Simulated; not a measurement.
## Energy ranking of Y3C2 structures

These are results of an electronic-structure code, DFT PBE, scalar-relativistic, plane waves, PAW, not measurements. Settings: cutoff 420 eV, Γ-centred meshes spaced at most about 0.3 Å⁻¹, and about 0.25 Å⁻¹ or finer for metals (2π included), Gaussian smearing. No spin polarisation.

Energies over the elements count from the elements' standard structures at the same level, with no fitted energy shifts.

These are static total energies at zero pressure. The comparison covers the computed candidates alone. The reference form of C is held partly by dispersion forces, which this level lacks.

Invented guesses were relaxed alike, and ends that match in structure were merged. ΔE counts from the first row. Coordination counts C atoms around Y (those within 1.25 times the shortest such distance or 1.15 times the sum of covalent radii, 1.27 where that leaves under three; a slash parts the counts of unlike sites). The ends were matched against large subsets of the Crystallography Open Database and the Materials Project, so a missing match doesn't prove that a structure is unreported.

```
#                                 reached from  type and space group  atoms  Å³/atom  coordination  ΔE (meV/atom)  gap on mesh (eV)  in databases
1         anti-A-type sesquioxide type (P-3m1)       P-3m1 (No. 164)      5     21.1         Y 3/6              0              0.00      no match
2                                  random cell         Cmmm (No. 65)      5     20.8           Y 4            222              0.00      no match
3  anti-La2O3 type (P321), changed on relaxing       P-62m (No. 189)      5     22.4           Y 4            386              0.00      no match
4                           Mg3P2 type (Pn-3m)       Pn-3m (No. 224)     10     20.9           Y 4            693              0.00      no match
```

The lowest: Space group P-3m1 (No. 164), trigonal, a = 3.630 Å, c = 9.253 Å. Y on a site of symmetry -3m is surrounded by 6 C at 2.63 Å; Y on a site of symmetry 3m has 3 C at 2.39 Å; C is surrounded by 3 Y at 2.39 Å and 3 Y at 2.63 Å. Its energy over the elements is −0.30 eV/atom. It lies below the elements, which doesn't yet make it stable against other compounds or structures. An observed structure of this formula, if there is one, may be missing.

```
CELL_PARAMETERS angstrom
3.62981 0.00000 0.00000
-1.81491 3.14351 0.00000
0.00000 0.00000 9.25273
ATOMIC_POSITIONS crystal
Y 0.00000 0.00000 0.00000
Y 0.33333 0.66667 0.70415
Y 0.66667 0.33333 0.29585
C 0.33333 0.66667 0.17257
C 0.66667 0.33333 0.82743
```

The second: Space group Cmmm (No. 65), orthorhombic, a = 5.480 Å, b = 11.532 Å, c = 3.293 Å. Y on a site of symmetry mmm is surrounded by 4 C at 2.61 Å; around Y on a site of symmetry m2m lie 4 C at 2.51 Å; C is surrounded by 1 C at 1.44 Å and 6 Y at 2.51–2.61 Å. Counting C atoms around Y, the first has Y 3/6 and the second has Y 4. The second holds C–C pairs (shortest 1.44 Å); in the first the shortest C–C distance is 3.63 Å. Cells relaxed within their symmetry can be saddle points.

Space group Cmmm (No. 65). a = 5.480 Å, b = 11.532 Å, c = 3.293 Å, α = 90.00°, β = 90.00°, γ = 90.00°
```csv
atom,site,symmetry,x,y,z
Y,2d,mmm,0.0000,0.0000,0.5000
Y,4j,m2m,0.0000,0.3478,0.5000
C,4g,2mm,0.6314,0.0000,0.0000
```

Some candidate types were left out of the draw beforehand, so a known form may be missing.
